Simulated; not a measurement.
Level of theory: DFT PBE, scalar-relativistic, plane waves, PAW. Settings: cutoff 420 eV, Γ-centred meshes spaced at most about 0.3 Å⁻¹ (2π included), Gaussian smearing. No spin polarisation in the final relaxations.

Temperature and zero-point effects are left out. All come from trial cells, and lower structures may exist.

Question: Which of these relaxed structures of YAl₂N₃ is the lowest in energy?
A.

```
CELL_PARAMETERS angstrom
-1.61335 1.61335 6.38466
1.61335 -1.61335 6.38466
1.61335 1.61335 -6.38466
ATOMIC_POSITIONS crystal
Y 0.50000 0.50000 0.00000
Al 0.82772 0.82772 0.00000
Al 0.17228 0.17228 0.00000
N 0.67863 0.67863 0.00000
N 0.00000 0.00000 0.00000
N 0.32137 0.32137 0.00000
```

B.

```
CELL_PARAMETERS angstrom
3.10727 0.00000 0.00000
-1.55364 2.69098 0.00000
0.00000 0.00000 7.55624
ATOMIC_POSITIONS crystal
Y 0.00000 0.00000 0.50000
Al 0.66667 0.33333 0.84563
Al 0.33333 0.66667 0.15437
N 0.33333 0.66667 0.69750
N 0.66667 0.33333 0.30250
N 0.00000 0.00000 0.00000
```

C.

```
CELL_PARAMETERS angstrom
3.29617 0.00000 0.00000
-1.64808 2.85456 0.00000
0.00000 0.00000 8.32024
ATOMIC_POSITIONS crystal
Y 0.00000 0.00000 0.00021
Al 0.33333 0.66667 0.65250
Al 0.66667 0.33333 0.35308
N 0.33333 0.66667 0.88029
N 0.66667 0.33333 0.58285
N 0.00000 0.00000 0.28106
```

D.

```
CELL_PARAMETERS angstrom
3.33738 0.00000 0.00000
-1.66869 2.89025 0.00000
0.00000 0.00000 16.22899
ATOMIC_POSITIONS crystal
Y 0.33333 0.66667 0.33230
Y 0.66667 0.33333 0.83230
Al 0.33333 0.66667 0.01153
Al 0.33333 0.66667 0.65927
Al 0.66667 0.33333 0.15927
Al 0.66667 0.33333 0.51153
N 0.33333 0.66667 0.12867
N 0.33333 0.66667 0.47766
N 0.33333 0.66667 0.77557
N 0.66667 0.33333 0.27557
N 0.66667 0.33333 0.62867
N 0.66667 0.33333 0.97766
```

Answer: D. It has Y and Al ordered on wurtzite sites, space group P6_3mc (No. 186); the next, C, with Y and Al ordered on zinc blende sites, space group P3m1 (No. 156), lies 39 meV/atom higher. Counting N atoms around Al and Y (those within 1.25 times the shortest such distance or 1.15 times the sum of covalent radii; a plus sign parts nearer from farther groups), the lowest has Y 3+1, Al 4 and the next has Y 4, Al 4.

Cells relaxed within their symmetry can be saddle points. Some types were kept out of the candidates beforehand, so the set may lack a known form.

Timing: 4 of the runs behind this (PBE cell relaxation; inputs of 6 to 12 atoms) took 19 to 73 s of wall time each, on one thread of AMD EPYC 7R43 (Zen 3). Launch command: `dft run input.yaml --threads 1 --pin off --max-ram 2560MiB --backend cpu --events-out ev --progress --plain --runs-dir out`. The hosts were shared, so the times are rough. The program was a development build.
